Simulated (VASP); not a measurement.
# Settings for BeS: band structure

BeS, F-43m (no. 216), 2 atoms in the cell. AM05; PAW potentials S, Be (PBE set). VASP 6.6.1.

Wanted: band energies at the path's corners within 0.006 eV; smallest gap over path and mesh within 0.003 eV.

What the run is for: bands; Route: KPOINTS_OPT.

Band energies at the path's corners: the two highest filled and two next bands alone, counted from the valence top.

POSCAR:
```
BeS
1.0
    0.0000000000      2.4250000000      2.4250000000
    2.4250000000      0.0000000000      2.4250000000
    2.4250000000      2.4250000000      0.0000000000
S Be
1 1
Direct
    0.7500000000      0.7500000000      0.7500000000
    0.0000000000      0.0000000000      0.0000000000
```

The series start from Plane-wave cutoff (eV): 300; k-point mesh: 6 × 6 × 6; Electronic threshold (eV): 1e-6; Precision mode (PREC): Accurate; Bands in all (NBANDS): 16; Aspherical gradient terms in the spheres (LASPH): yes. Each series keeps the choices made before it, and each single choice may use up half of a tolerance.

## Plane-wave cutoff (eV)

| Plane-wave cutoff (eV) | Band energies at the path's corners, largest deviation (eV) | Smallest gap over path and mesh (eV) | Time (s) |
|---|---|---|---|
| 210 | 0.0587 | 3.0068 | 5.5 |
| 260 | 0.0381 | 3.0046 | 12 |
| 300 | 0.0130 | 2.9988 | 12 |
| 340 | 0.0043 | 2.9964 | 15 |
| 420 | 0.0007 | 2.9953 | 15 |
| 520 (reference) | 0.0000 | 2.9959 | 35 |

## k-point mesh

| k-point mesh | Band energies at the path's corners, largest deviation (eV) | Smallest gap over path and mesh (eV) | Time (s) |
|---|---|---|---|
| 3 × 3 × 3 | 0.0557 | 2.9506 | 15 |
| 4 × 4 × 4 | 0.0159 | 2.9834 | 15 |
| 5 × 5 × 5 | 0.0047 | 2.9930 | 15 |
| 6 × 6 × 6 | 0.0015 | 2.9953 | 15 |
| 8 × 8 × 8 | 0.0002 | 2.9964 | 19 |
| 10 × 10 × 10 (reference) | 0.0000 | 2.9966 | 22 |

## Electronic threshold (eV)

| Electronic threshold (eV) | Band energies at the path's corners, largest deviation (eV) | Smallest gap over path and mesh (eV) | Time (s) |
|---|---|---|---|
| 0.001 | 0.0038 | 2.9925 | 7.6 |
| 0.0001 | 0.0007 | 2.9891 | 9.6 |
| 1e-5 | 0.0006 | 2.9892 | 9.6 |
| 1e-6 | 0.0000 | 2.9953 | 11 |
| 1e-7 (reference) | 0.0000 | 2.9953 | 11 |

## Precision mode (PREC)

| Precision mode (PREC) | Band energies at the path's corners, largest deviation (eV) | Smallest gap over path and mesh (eV) | Time (s) |
|---|---|---|---|
| SingleN | 0.0004 | 2.9954 | 7.7 |
| Normal | 0.0001 | 2.9953 | 7.5 |
| Accurate (reference) | 0.0000 | 2.9953 | 11 |

## Bands in all (NBANDS)

| Bands in all (NBANDS) | Band energies at the path's corners, largest deviation (eV) | Smallest gap over path and mesh (eV) | Time (s) |
|---|---|---|---|
| 6 | 0.1008 | 2.9955 | 4.0 |
| 7 | 0.0004 | 2.9955 | 4.6 |
| 8 | 0.0001 | 2.9955 | 4.2 |
| 10 | 0.0001 | 2.9954 | 6.1 |
| 16 | 0.0001 | 2.9954 | 7.7 |
| 26 (reference) | 0.0000 | 2.9955 | 9.3 |

## Aspherical gradient terms in the spheres (LASPH)

| Aspherical gradient terms in the spheres (LASPH) | Band energies at the path's corners, largest deviation (eV) | Smallest gap over path and mesh (eV) | Time (s) |
|---|---|---|---|
| yes | 0.0000 | 2.9955 | 4.6 |
| no | 0.0000 | 2.9955 | 4.3 |

## Question

The rows run from the loosest to the tightest (no order: aspherical gradient terms in the spheres). For each series: choose the loosest value from which every tighter one stays within half of the tolerance; where there is no order, keep the first row unless others stay within half of the tolerance and take at least 30 % less time, and then take the fastest.

## Answer

- Plane-wave cutoff (eV): 420
- k-point mesh: 6 × 6 × 6
- Electronic threshold (eV): 1e-6
- Precision mode (PREC): SingleN
- Bands in all (NBANDS): 7
- Aspherical gradient terms in the spheres (LASPH): yes

- Bands in all (NBANDS): all of these runs have EDIFF = 1e-6, as chosen above, so part of the differences may be unfinished self-consistency or another electronic state.

## All choices together

| Input | Band energies at the path's corners, largest deviation (eV) | Smallest gap over path and mesh (eV) | Time (s) |
|---|---|---|---|
| the program's defaults (naive) | 0.0343 | 3.0015 | 3.4 |
| chosen settings | 0.0017 | 2.9955 | 4.6 |
| reference settings throughout | 0.0000 | 2.9973 | 132 |

The tolerance is met.

## The input

INCAR:
```
SYSTEM = BeS
  GGA = AM
  ISMEAR = 0
  SIGMA = 0.03
  LWAVE = .False.
  LCHARG = .False.
  NBANDS = 7
  PREC = SingleN
  LASPH = .True.
  LREAL = .False.
  ALGO = Normal
  EDIFF = 1E-6
  NELM = 120
  GGA_COMPAT = .False.
  ENCUT = 420
  EFERMI = MIDGAP
```

KPOINTS:
```
Automatic mesh
0
Gamma
  6 6 6
  0 0 0
```

KPOINTS_OPT:
```
path GXWKGLUWLK,UX
5
line-mode
reciprocal
 0.0000000000  0.0000000000  0.0000000000  G
 0.5000000000  0.0000000000  0.5000000000  X

 0.5000000000  0.0000000000  0.5000000000  X
 0.5000000000  0.2500000000  0.7500000000  W

 0.5000000000  0.2500000000  0.7500000000  W
 0.3750000000  0.3750000000  0.7500000000  K

 0.3750000000  0.3750000000  0.7500000000  K
 0.0000000000  0.0000000000  0.0000000000  G

 0.0000000000  0.0000000000  0.0000000000  G
 0.5000000000  0.5000000000  0.5000000000  L

 0.5000000000  0.5000000000  0.5000000000  L
 0.6250000000  0.2500000000  0.6250000000  U

 0.6250000000  0.2500000000  0.6250000000  U
 0.5000000000  0.2500000000  0.7500000000  W

 0.5000000000  0.2500000000  0.7500000000  W
 0.5000000000  0.5000000000  0.5000000000  L

 0.5000000000  0.5000000000  0.5000000000  L
 0.3750000000  0.3750000000  0.7500000000  K

 0.6250000000  0.2500000000  0.6250000000  U
 0.5000000000  0.0000000000  0.5000000000  X
```

Commands:
```
cat potpaw_PBE.64/S/POTCAR potpaw_PBE.64/Be/POTCAR > POTCAR
mpirun -np 1 vasp_std > vasp.out
```

Limits: AM05 gaps are mostly well below measured ones; 5 points a segment give these numbers, but are too few to draw the bands.

The chosen input took VASP 6.6.1 4.6 s on 1 core (Intel Xeon Platinum 8259CL @ 2.50GHz (Skylake/Cascade Lake)), a shared host.

## An input that fails: mixing far too strong

VASP's message: ERROR FEXCP: supplied Exchange-correletion table is too small, maximal index : 6141.

Changes against the starting input:
```
- NELM = 120
+ NELM = 66
+ IMIX = 1
+ AMIX = 2.5
+ BMIX = 0.0001
```
